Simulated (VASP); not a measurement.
Write the native input for VASP 6.6.1 that does the following.

* Task: single point
* Functional: PBE
* Potentials or basis: VASP PAW PBE potentials, release 64 (Li_sv)
* Cutoff: 520 eV
* k mesh: 6 × 6 × 1
* Occupations: gaussian, width 0.1 eV
* Spin: no spin polarisation
* Dipole correction: yes
* Further INCAR settings: ALGO = Normal; EDIFF = 1e-07; NBANDS = 8

The structure of Li lies in POSCAR:

```
Li
1.0
    2.5267150000      0.0000000000      0.0000000000
   -1.2633570000      2.1881990000      0.0000000000
    0.0000000000      0.0000000000     14.0000000000
Li
1
Direct
    0.0000000000      0.0000000000      0.5000000000
```

The cell was built by a generator and needn't be a form met in nature.

One way to write it, as run:

INCAR

```
SYSTEM = Li
PREC = Accurate ; ENCUT = 520
EDIFF = 1E-7 ; ISMEAR = 0
SIGMA = 0.1 ; LREAL = .False.
LASPH = .True. ; NELM = 100
ALGO = Normal ; ISIF = 2
LWAVE = .False. ; LCHARG = .False.
LDIPOL = .True. ; IDIPOL = 3
DIPOL = 0.5 0.5 0.500 ; GGA = PE
NBANDS = 8
```

KPOINTS

```
regular mesh
0
Gamma
  6 6 1
  0 0 0
```

Potentials or basis: VASP PAW PBE potentials, release 64 (Li_sv).

Command:

```console
$ cat potpaw_PBE.64/Li_sv/POTCAR > POTCAR
$ mpirun -np 1 vasp_std > vasp.out
```

It gave:

```yaml
Band_gap_on_the_k_mesh: none (metal or under the smearing width)
```

Caveat: the k mesh is coarse (spacing up to 0.48 Å⁻¹), so the values aren't converged.

Run time: 7.8 s on 1 thread of Intel(R) Xeon(R) Platinum 8488C (Sapphire Rapids), with other jobs on the host, peak memory 0.17 GiB.
